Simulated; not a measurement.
## Zn started in the widest void in zincblende ZnSe, 65 atoms, charge 0

All numbers come from an electronic-structure code (PAW, plane waves, no spin–orbit coupling) at the single k point (¼, ¼, ¼) without its symmetry partners. The atoms were relaxed with PBEsol in a fixed cell; other functionals are single points on those atoms unless said otherwise. The valence top and gap of the host come from its small cell on a dense mesh, with the band extrema sought between the mesh points, lined up by the mean potential, PBEsol gap 1.24 eV, r²SCAN gap 1.94 eV.

Cell: a = 11.267 Å, b = 11.267 Å, c = 11.267 Å, α = 90.00°, β = 90.00°, γ = 90.00°.

Nearest atoms after relaxation, from the placed atom (for vacancies from the middle of the vacant sites): Zn at 2.64 Å, Zn at 2.64 Å, Zn at 2.64 Å, Se at 2.65 Å, Se at 2.65 Å, Se at 2.65 Å, Se at 2.70 Å, Zn at 2.97 Å.

Chemical potentials μ are those of reference phases of the elements at zero temperature by the same functional (the usual solids, diamond for C, grey Sn, and the molecules H2, N2, O2, F2, Cl2, Br2 and S8).

```
functional  E(defect) − E(host) − Σ nμ + q·E_VBM (eV)  monopole (eV)  alignment (eV)  formation energy at E_F = VBM (eV)  moment (μB)             wall time, shared host
    PBEsol                                       3.03           0.00            0.00                                3.03  0 (no spin)  9.3 s on NVIDIA H100 (relaxation)
    r²SCAN                                       3.67           0.00            0.00                                3.67  0 (no spin)               8.6 s on NVIDIA H100
```

r²SCAN one-electron levels near the gap (the ten most localised at most), from the host's valence top:

```tsv
level (eV)	spin	filling	atoms sharing it	element of the atom with most weight
-0.10	both	2.00	49.5	spread
-0.10	both	2.00	49.5	spread
1.85	both	2.00	10.0	Zn
```

The charge may sit partly in a band of the host, at the cell's one k point and not at the band edge; then the formation energy is too high and the charge correction doesn't apply as it stands.

All elements are taken at their own reference at once; growth conditions shift these energies, within the limits that competing phases set.

One k point and a cell of this size can leave errors of several tenths of an eV in such numbers.
